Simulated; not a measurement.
# Phases of AlAs at 34 GPa

Structure types of AlAs are relaxed in primitive cells with their symmetry kept at 34 GPa, on PAW files; LAPW relaxes the small cells further and takes the PAW cell for the others (marked *). The enthalpy is E + pV at zero temperature, without zero-point motion. Only the types listed were tried, and differences under about 5 meV/atom are mesh noise. The real phase may be another.

All numbers are PBE results (scalar-relativistic) from the program, with Fermi–Dirac smearing of 0.05 eV, no spin polarisation. Methods: LAPW: all electrons, basis error target 0.5 meV/atom; PAW: frozen-core files, cutoff 420 eV.

k meshes: rocksalt 14×14×14, CsCl 14×14×14, zincblende 13×13×13, wurtzite 10×10×5, NiAs 11×11×6.

```json
{"start type": "rocksalt", "ends as": "rocksalt, Fm-3m", "a, b, c (Å)": "4.885, 4.885, 4.885", "V (Å³/atom)": "14.57", "H − H(lowest), LAPW (meV/atom)": "?"}
{"start type": "CsCl", "ends as": "CsCl, Pm-3m", "a, b, c (Å)": "3.018, 3.018, 3.018", "V (Å³/atom)": "13.75", "H − H(lowest), LAPW (meV/atom)": "198.9"}
{"start type": "zincblende", "ends as": "zincblende, F-43m", "a, b, c (Å)": "5.215, 5.215, 5.215", "V (Å³/atom)": "17.72", "H − H(lowest), LAPW (meV/atom)": "565.3"}
{"start type": "wurtzite*", "ends as": "wurtzite, P6_3mc", "a, b, c (Å)": "3.668, 3.668, 6.087", "V (Å³/atom)": "17.73", "H − H(lowest), LAPW (meV/atom)": "?"}
{"start type": "NiAs*", "ends as": "NiAs, P6_3/mmc", "a, b, c (Å)": "3.467, 3.467, 5.594", "V (Å³/atom)": "14.56", "H − H(lowest), LAPW (meV/atom)": "0.0"}
```

**Question.** What belongs in the row "wurtzite*", column "H − H(lowest), LAPW (meV/atom)"?

**Answer.** 569.7.

**Question.** Give the missing entry: row "rocksalt", column "H − H(lowest), LAPW (meV/atom)".

**Answer.** 43.5.

**Question.** Split the lead of NiAs over rocksalt into energy and pV.

**Answer.** For rocksalt less NiAs: ΔE = +40.4 meV/atom, and p·ΔV = 34 GPa × +0.0142 Å³ × 6.242 meV/(GPa·Å³) = +3.0 meV/atom, together 43.4 meV/atom. NiAs wins on both counts.

Cost: 10 timed runs behind this (inputs of 2 to 4 atoms) needed 7.1 to 55 s of wall time each (median 23 s), on one thread of Intel Xeon Platinum 8488C (Sapphire Rapids). Launch command: `dft run input.yaml --threads 1 --pin off --max-ram 3584MiB --backend cpu --events-out ev --progress --plain --runs-dir out`. The hosts were shared, and the program was a development build.
